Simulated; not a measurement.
Input

```yaml
crystal:
  lattice:
    - [3.5177299869, 0.0, 0.0]
    - [0.0, 3.5177299869, 0.0]
    - [0.0, 0.0, 3.5177299869]
  atoms:
    - { symbol: Yb, position: [0.0, 0.0, 0.0] }
hamiltonian:
  xc: rpbe
  pseudopotentials:
    kind: paw
    paw:
      Yb: "pseudopotentials/Yb.paw"
basis:
  ecutwfc: 420
  fft_grid_basis: typed
kpoints:
  mp_grid: { grid: [15, 15, 15], shift: [0, 0, 0] }
magnetization:
  spin_polarized: false
scf:
  occupations: { method: fermi_dirac, width: 0.1 }
```

Terminal output

```
Engine: dft, x86_64-unknown-linux-gnu
Pseudopotentials: kind: paw
Pseudopotential: Yb, paw, valence charge 24, recommended cutoff 420 eV (normal) 
Functional definition: RPBE
  parameter kappa = 0.804
  parameter beta = 0.06672455060314922
  exchange = rpbe_x(kappa = kappa, mu = beta*pi^2/3)
  correlation = pbe_c(beta = beta)
Crystal: 1 atoms, lattice volume = 43.530 Å³
Basis set: ecut = 420 eV, 847 PW (Γ)
Bands: 16, of which v1, the nominal top of the filled ones, is band 12 counted from 1 (11 counted from 0)
Symmetry: 48 space group operations
Space group: Pm-3m (ITA 221), of the structure as read, at distance tolerance 3.5e-5 Å
k-points: 120 of 3375
Non-local potential: Yb, projectors of the file, l = 0: 3, l = 1: 2, l = 2: 2, l = 3: 3
PAW form: soft (Blöchl's): semilocal exchange-correlation on the pseudo side does not see the compensation charge
PAW frozen core: Yb, regenerated for the run's functional, and the local potential with it (the file was generated under x = pbe(κ = 0.804, μ = 0.2195149727645171), c = pbe(β = 0.06672455060314922))
PAW one-centre angular grid: Yb, 590 points (default); XC on 64 Gauss nodes
Initial density: superposition of atomic densities (neutral atoms: chi_scale 0, normalization atom), corrected by the library's trained network
Initial wavefunctions: pseudopotential atomic-orbital guess
Functional: x = rpbe, c = pbe(β = 0.06672455060314922)
SCF iter   1: F=—  HF=-13806.761908 eV  |F-HF|=—  |Δ(HF+E_count)|=         —  Δρ=1.51e-2  dr2=8.63e-2  ethr=1.77e-3  ⟨swp⟩=5.4  Hψ=9327  notcnv=0
SCF iter   2: F=—  HF=-13806.740843 eV  |F-HF|=—  |Δ(HF+E_count)|=   2.11e-2  Δρ=6.71e-3  dr2=1.78e-2  ethr=3.60e-4  ⟨swp⟩=2.0  Hψ=4204  notcnv=0
SCF iter   3: F=—  HF=-13806.737367 eV  |F-HF|=—  |Δ(HF+E_count)|=   3.48e-3  Δρ=3.51e-3  dr2=4.82e-3  ethr=7.40e-5  ⟨swp⟩=1.1  Hψ=2012  notcnv=0
SCF iter   4: F=—  HF=-13806.736308 eV  |F-HF|=—  |Δ(HF+E_count)|=   1.06e-3  Δρ=5.90e-4  dr2=1.47e-4  ethr=2.01e-5  ⟨swp⟩=1.7  Hψ=2137  notcnv=0
SCF iter   5: F=—  HF=-13806.736333 eV  |F-HF|=—  |Δ(HF+E_count)|=   2.50e-5  Δρ=4.03e-4  dr2=7.58e-5  ethr=6.14e-7  ⟨swp⟩=2.3  Hψ=2964  notcnv=0
SCF iter   6: F=—  HF=-13806.736327 eV  |F-HF|=—  |Δ(HF+E_count)|=   5.55e-6  Δρ=1.68e-4  dr2=1.28e-5  ethr=3.16e-7  ⟨swp⟩=1.0  Hψ=1922  notcnv=0
SCF iter   7: F=—  HF=-13806.736326 eV  |F-HF|=—  |Δ(HF+E_count)|=   1.10e-6  Δρ=2.73e-5  dr2=3.56e-7  ethr=5.33e-8  ⟨swp⟩=1.4  Hψ=2130  notcnv=0
SCF iter   8: F=-13806.736326 eV  HF=-13806.736326 eV  |F-HF|=5.52e-9  |Δ(HF+E_count)|=   1.31e-8  Δρ=4.92e-6  dr2=9.70e-9  ethr=4.17e-10  ⟨swp⟩=3.6  Hψ=5260  notcnv=0
SCF 1 converged in 8 iterations: F = -13806.736326 eV  dr2 = 9.70e-9
SCF converged after 8 iterations
Free energy (F): -13806.736326 eV
Harris-Foulkes:  -13806.736326 eV  (|F-HF|=5.52e-9)
Internal energy: -13806.650097 eV  (E = F + TS)
E sigma→0 (E₀):  -13806.693212 eV
Entropy (-TS):   -0.086229 eV (-86.229 meV/atom)
Fermi energy:    8.424863 eV
--- Per-component energies (eV) ---
  E_band       = -57.895532
  E_kinetic    = 350.771941
  E_local      = -6797.063134  (includes V_loc(G=0)·N_el)
  E_nonlocal   = 554.516971
  E_hartree    = 2961.003887
  E_xc         = -161.824623
  E_vxc        = -200.745582  (∫ρ·V_xc dr)
  E_paw        = -7368.981989  (= ΣΔE_a)
  E_vpaw       = 112.627267  (= ΣTr[D̂ρ^β])
  E_aug_tail   = 0.000003  (compensation charges beyond the density's cutoff)
  E_ewald      = -3344.927114
  E_core_change = -0.146039  (= ΣΔE_core)
  E_smearing   = -0.086229  (= −TS)
  E_closure    = 0.000000  (closes the sum)
  Σ components = -13806.736326   (vs F -13806.736326, Δ=0.00e0)
```

The run behind this needed 1.2 s (wall time) on 2 threads (processor not recorded). The program was a development build.
